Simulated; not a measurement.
**Zr4BeNb3: a bulk modulus from differences**

It was reached by relaxing an invented guess, and it needn't be the stable form of this composition.

Method: DFT PBE, scalar-relativistic, plane waves, PAW. The final run on the 8-atom cell used 420 eV, a Γ-centred 10×10×4 mesh, 0.10 eV smearing and no spin polarisation.

```yaml
crystal:
  lattice:
    - [3.41680, 0.00000, 0.00000]
    - [0.00000, 3.41680, 0.00000]
    - [0.00000, 0.00000, 13.19084]
  atoms:
    - { symbol: Zr, position: [0.00000, 0.00000, 0.88875] }
    - { symbol: Zr, position: [0.00000, 0.00000, 0.11125] }
    - { symbol: Zr, position: [0.00000, 0.00000, 0.36697] }
    - { symbol: Zr, position: [0.00000, 0.00000, 0.63303] }
    - { symbol: Be, position: [0.50000, 0.50000, 0.00000] }
    - { symbol: Nb, position: [0.50000, 0.50000, 0.23890] }
    - { symbol: Nb, position: [0.50000, 0.50000, 0.50000] }
    - { symbol: Nb, position: [0.50000, 0.50000, 0.76110] }
```

The cell was set to several volumes, with shape and atoms relaxed at each where symmetry leaves them free. Pressure is positive in compression, and energies count from the lowest row. No row has a gap on its mesh.

| row | V (Å³/atom) | P (GPa) | ΔE (meV/atom) |
| --- | --- | --- | --- |
| 1 | 16.940 | 17.95 | 117.8 |
| 2 | 17.517 | ? | ? |
| 3 | 18.095 | 7.80 | 26.7 |
| 4 | 18.672 | 3.63 | 6.3 |
| 5 | 19.250 | -0.02 | 0.0 |
| 6 | 19.827 | -3.22 | 6.1 |
| 7 | 20.405 | -6.01 | 23.0 |
| 8 | 21.174 | -9.18 | 59.8 |

**Question.** Find B = −V·ΔP/ΔV from rows 4 and 6 and from rows 1 and 3, and from the two its slope B′ and its value B0 at zero pressure.

**Answer.** Rows 4 and 6 give −(18.672 + 19.827)/2 × (-3.22 − (3.63))/(19.827 − 18.672) = 114.2 GPa at a mean pressure of 0.20 GPa. Rows 1 and 3 give −(16.940 + 18.095)/2 × (7.80 − (17.95))/(18.095 − 16.940) = 153.9 GPa at a mean pressure of 12.88 GPa. So B′ = (153.9 − 114.2)/(12.88 − (0.20)) = 3.13 and B0 = 114.2 − 3.13 × (0.20) = 113.6 GPa. A third-order Birch–Murnaghan fit to all the energies gives B0 = 113.9 GPa and B′ = 3.4.

**Question.** Estimate the pressure and energy of row 2.

**Answer.** From row 5, V0 = 19.250 × (1 + (-0.02)/113.6) = 19.247 Å³/atom. Murnaghan's form P = (B0/B′)·[(V0/V)^B′ − 1] gives (113.6/3.13) × [(19.247/17.517)^3.13 − 1] = 12.44 GPa; the computed pressure is 12.52 GPa, so the estimate is off by -0.08 GPa. The work of compression from row 3, with the mean of the two pressures, gives ΔE = 26.7 + (12.44 + 7.80)/2 × (18.095 − 17.517)/160.2 × 1000 = 63.2 meV/atom (1 eV/Å³ = 160.2 GPa); the computed value is 63.1 meV/atom.

All volumes keep the k mesh of the relaxed cell. A later test with randomly moved atoms came back to the same energy, though modes that don't fit the test's cell weren't probed.

Wall time of the runs with 8 atoms in the input, where recorded: PBE cell relaxation (2 runs), 42 s to 2.7 min each; PBE fixed-volume relaxation (7 runs), 2.1 to 2.5 min each. They ran on one thread of Arm Neoverse V1. Launch command: `dft run input.yaml --threads 1 --pin off --max-ram 2560MiB --backend cpu --events-out ev --progress --plain --runs-dir out`. Each time covers all that its run computed. The hosts were shared, and the program was a development build.
